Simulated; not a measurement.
**YbAg (CsCl type): zero-pressure volume and bulk modulus with r²SCAN**

The task here is to estimate one member of a computed series from the others.

Computed with an electronic-structure code (DFT r²SCAN, scalar-relativistic, plane waves, PAW, unless a step's input says otherwise).

### The system as given

The structure is cubic, space group Pm-3m (No. 221). Conventional cell: a = 3.679 Å, b = 3.679 Å, c = 3.679 Å, α = 90.00°, β = 90.00°, γ = 90.00°. Around Yb (site symmetry m-3m) lie 8 Ag at 3.19 Å. Around Ag (site symmetry m-3m) lie 8 Yb at 3.19 Å.

Structure file:

```cif
data_structure
_symmetry_space_group_name_H-M 'Pm-3m'
_symmetry_Int_Tables_number 221
_cell_length_a 3.6787
_cell_length_b 3.6787
_cell_length_c 3.6787
_cell_angle_alpha 90.000
_cell_angle_beta 90.000
_cell_angle_gamma 90.000
_cell_volume 49.78
loop_
_atom_site_label
_atom_site_type_symbol
_atom_site_symmetry_multiplicity
_atom_site_Wyckoff_symbol
_atom_site_fract_x
_atom_site_fract_y
_atom_site_fract_z
_atom_site_occupancy
Yb1 Yb 1 a 0.00000 0.00000 0.00000 1
Ag1 Ag 1 b 0.50000 0.50000 0.50000 1
```

An earlier run on this cell at PBE gave -0.24 GPa at 24.892 Å³/atom (8×8×8 mesh), no gap.

The first run:

Input file input.yaml:

```yaml
crystal:
  lattice:
    - [3.6786991306, 0.0, 0.0]
    - [0.0, 3.6786991306, 0.0]
    - [0.0, 0.0, 3.6786991306]
  atoms:
    - { symbol: Yb, position: [0.0, 0.0, 0.0] }
    - { symbol: Ag, position: [0.5, 0.5, 0.5] }
basis:
  ecutwfc: 500
  ecutrho_ratio: 4
kpoints:
  mp_grid: { grid: [8, 8, 8] }
hamiltonian:
  xc: r2scan
scf:
  occupations: { method: gaussian, width: 0.05 }
output:
  forces: true
  stress: true
  eigenvalues: true
```

Started as:

```
> dft run input.yaml --threads 4 --pin off --max-ram 6144MiB --backend cpu --events-out ev --progress --plain --runs-dir out
```

Steps of the session up to this table: At the given cell; Stepping to 24.545 Å³/atom; Stepping to 23.817 Å³/atom; Volume × 0.98 of the new zero; Volume × 1.02 of the new zero; Volume × 0.96 of the new zero; Volume × 1.04 of the new zero.

One table of the session follows, with a row left open; its other results are not shown here.

It belongs to the step «Energy and pressure against volume». 

```
volume (Å³/atom)  energy (meV/atom)  pressure (GPa)
          22.865               6.45            2.24
          23.341               1.59            1.05
          23.817               0.00           -0.01
          24.294                  ?               ?
          24.770               5.72           -1.88
```

**Question.** Estimate the row for volume (Å³/atom) = 24.294.

Worked estimate for «energy (meV/atom)». A straight line through the neighbours (23.817, 0.00) and (24.770, 5.72) gives 0.00 + (5.72 − 0.00) × (24.294 − 23.817) / (24.770 − 23.817) = 2.86; a parabola fitted to 3 rows on both sides gives 1.38.

The run gave: energy (meV/atom): 1.46; pressure (GPa): -0.99. In «energy (meV/atom)» the line misses by +1.40 and the parabola by -0.08.

Wall time of the runs with 2 atoms in the input, where recorded: PBE single point, 1 s; r2SCAN single point (7 runs), 2.9 to 3.1 s each. They ran on 4 threads of Arm Neoverse V1. Each time covers all that its run computed. The hosts were shared with other jobs. The program was a development build.
